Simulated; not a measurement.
The calculation used DFT PBE, scalar-relativistic, plane waves, PAW. Settings: cutoff 420 eV, Γ-centred meshes spaced at most about 0.3 Å⁻¹, and about 0.25 Å⁻¹ or finer for metals (2π included), Gaussian smearing. No spin polarisation.

All energies are static (0 K, no zero-point motion).

Compare these two cells of Ta2B2O, each relaxed at this level.

1.

Space group P-1 (No. 2). a = 3.031 Å, b = 5.576 Å, c = 6.481 Å, α = 105.03°, β = 102.29°, γ = 90.46°
```tsv
atom	site	symmetry	x	y	z
Ta	2i	1	0.3816	0.9315	0.7372
Ta	2i	1	0.8849	0.4138	0.7436
B	2i	1	0.9973	0.8346	0.9941
B	2i	1	0.5020	0.3254	0.0027
O	2i	1	0.7817	0.6792	0.5435
```

2.

Space group P2/m (No. 10). a = 5.404 Å, b = 3.080 Å, c = 6.698 Å, α = 90.00°, β = 103.57°, γ = 90.00°
```tsv
atom	site	symmetry	x	y	z
Ta	2n	m	0.9327	0.5000	0.2556
Ta	2m	m	0.4242	0.0000	0.2501
B	2m	m	0.8318	0.0000	0.4983
B	2n	m	0.3337	0.5000	0.4998
O	2m	m	0.7206	0.0000	0.0738
```

Question: Which would you expect to be lower, and how large is the difference?

Answer: Cell 2 is lower, by 53 meV/atom. Cell 1 has space group P-1 (No. 2), 10.3 Å³/atom and no gap on its mesh; cell 2 has space group P2/m (No. 10), 10.8 Å³/atom and no gap. Counting B or Ta atoms around O (for each partner element, those within 1.25 times its shortest distance or 1.15 times the sum of covalent radii, where it is the nearest in units of that sum or under 1.3), cell 1 has O 5 and cell 2 has O 4. Cell 1 and cell 2 both hold B–B nets. The lower one is the more open, so pressure narrows the difference. In cell 1, around Ta on its first site lie 2 O at 2.19–2.22 Å, 6 B at 2.38–2.45 Å, 7 Ta at 3.03–3.26 Å and 1 O at 3.15 Å; B on its first site is surrounded by 3 B at 1.76–1.83 Å and 6 Ta at 2.38–2.46 Å; O is surrounded by 4 Ta at 2.19–2.25 Å, 1 Ta at 2.39 Å and 2 O at 2.42–2.49 Å; 2 more sites not described. In cell 2, Ta on its first site has 2 O at 2.12 Å, 6 B at 2.39–2.42 Å and 7 Ta at 3.08–3.18 Å; B on its first site has 3 B at 1.78–1.81 Å and 6 Ta at 2.39–2.43 Å; around O lie 4 Ta at 2.12–2.20 Å and 1 O at 2.36 Å; 2 more sites not described. Origin: cell 1 and cell 2, each invented, then shaken at random and relaxed again.

Spin–orbit coupling, which can matter for Ta, is left out. Cells relaxed within their symmetry can be saddle points.
